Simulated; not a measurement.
Single point with r2SCAN, no spin polarisation. Cutoff 500 eV, PAW datasets, 9×9×4 Γ-centred k mesh, fermi-dirac filling (width 0.1 eV).

Computed maps in the lattice plane spanned by a (left to right, 3.98 Å, 12 points from zero) and b (bottom to top, 3.98 Å, 12 points from zero), 90° apart, at height 0.500 along c. The fields are smooth PAW ones with compensation charges, not the true ones near nuclei.

Valence density. Digits on a logarithmic scale: 0 up to 0.03 e/Å³, each further digit a factor of 1.6, 9 from 1.3 e/Å³ up:
```
569996555555
699999655555
699999655555
699999655555
569996555555
556665556665
555555569996
655555699999
655555699999
655555699999
555555569996
556665556665
```

ELF. Ten even steps from '0' (0.13) to '9' (0.99):
```
101210122222
016861023332
028982023332
016861023332
101210122222
210001210001
122222101210
023332016861
023332028982
023332016861
122222101210
210001210001
```

Problem. The cell is LaCoAsO. Which atoms lie within 0.2 Å of this plane, and where (fractions of a and b)?

Solution. Co at (0.75, 0.25), Co at (0.25, 0.75). The whole cell:
```yaml
crystal:
  lattice:
    - [3.97744, 0.00000, 0.00000]
    - [0.00000, 3.97744, 0.00000]
    - [0.00000, 0.00000, 8.61551]
  atoms:
    - { symbol: La, position: [0.25000, 0.25000, 0.14154] }
    - { symbol: La, position: [0.75000, 0.75000, 0.85846] }
    - { symbol: Co, position: [0.75000, 0.25000, 0.50000] }
    - { symbol: Co, position: [0.25000, 0.75000, 0.50000] }
    - { symbol: As, position: [0.25000, 0.25000, 0.65120] }
    - { symbol: As, position: [0.75000, 0.75000, 0.34880] }
    - { symbol: O, position: [0.75000, 0.25000, 0.00000] }
    - { symbol: O, position: [0.25000, 0.75000, 0.00000] }
```

Origin: a known structure type with other elements, at an estimated volume, so it need not be a known compound. Caveats: no spin polarisation, so a magnetic state may lie lower; f levels without a U or exact exchange are poorly placed.

The run behind this (8 atoms in its input) needed 2.6 min of wall time on one thread (processor not recorded). The program was a development build.
